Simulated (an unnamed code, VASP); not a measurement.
## TePt in VASP and in the unnamed code

```
CELL_PARAMETERS angstrom
0.00000 3.30869 3.30869
3.30869 0.00000 3.30869
3.30869 3.30869 0.00000
ATOMIC_POSITIONS crystal
Pt 0.00000 0.00000 0.00000
Te 0.25000 0.25000 0.25000
```

Change from the starting cell: volume scaled by 1.06.

Alike in both runs: task single point; functional PBE; k mesh 7 × 7 × 7; occupations fermi-dirac, width 0.05 eV; no spin polarisation.

```csv
,VASP,unnamed code
version,VASP 6.6.1,unnamed code
potentials or method,"VASP PAW PBE potentials, release 64 (Pt, Te)",unnamed-code PAW
plane-wave cutoff (eV),520,420
valence electrons in the cell,16,34
```

VASP gave:

| Quantity | Value |
| --- | --- |
| gap on the k mesh at the Fermi level (eV) | none |
| pressure (GPa) | -11.5 |

Question: What did the unnamed code give for the same quantities?

Answer: gap on the k mesh at the Fermi level (eV): none; pressure (GPa): -11.4.

A gap of «none» marks a metal or a gap that the smearing closes. The two sets of potentials don't hold the same shells in valence.

The runs have no spin-orbit coupling, so splittings on Pt, Te are missing.

Cost of the runs:

|  | VASP | unnamed code |
| --- | --- | --- |
| wall time | not given | 2.2 s |
| run on | 1 core | 1 thread |
| processor | Intel Xeon 6975P-C (Granite Rapids) | Intel Xeon at 2.3 GHz |
| launch command | `mpirun -np 1 vasp_std > vasp.out` | `dft run input.yaml --threads 1 --pin off --max-ram 3584MiB --backend cpu --events-out ev --progress --plain --runs-dir out` |

Each time is that of a single run on a shared host, so it is rough. A time includes anything else that the run computed. The unnamed code was a development build.
